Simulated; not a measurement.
# Two states of SrMg4Sb2W2

```xyz
9
Lattice="7.7867 -0.1644 0.2204 0.1135 -4.7795 -0.0158 0.2524 0.0291 8.4310" Properties=species:S:1:pos:R:3 pbc="T T T"
W     1.3339   -2.2587    2.2668
W     3.0761   -4.6100    1.1193
Mg    5.1646   -2.2682    2.3971
Mg    6.9060   -4.6325    1.1725
Mg    3.5945   -2.0965    6.1552
Mg    1.8242   -4.5612    7.3301
Sb    1.0057   -1.8071    5.9019
Sb    4.9492   -4.4139    7.3398
Sr    6.7526   -4.5617    4.7599
```

Single point with r2SCAN, with U = 4.61 eV and J = 0.7 eV on W d (all-electron-ortho-atomic projectors). Cutoff 500 eV, PAW datasets, 3×4×2 (shifted by 0, 0, 0.5 steps) k mesh, fermi-dirac filling (width 0.1 eV).

State A: W1 up, W2 down (collinear spin). State B: W1 up, W2 up (collinear spin).

**Question.** Compare the two self-consistent states.

**Answer.** State A is lower by 31.3 meV an atom at zero smearing; in free energy at this smearing B lies +32.5 meV an atom from A.

```csv
state,free energy (meV/atom),largest moment in a small sphere (μB),net moment (μB/cell),gap on mesh (eV),pressure (GPa),largest force (eV/Å)
A,0.0,3.65,0.14,metal,-2.1,2.14
B,32.5,0.76,1.72,metal,-2.1,2.17
```

Origin: two films stacked, so it need not be a known compound. Caveats: the k mesh is coarse if the cell is a metal; atoms or cell far from equilibrium.

Cost: of two timed runs behind this (inputs of 9 atoms), the shorter took 3.1 min of wall time and the longer 3.3 min, on 2 threads (processor not recorded). The program was a development build.
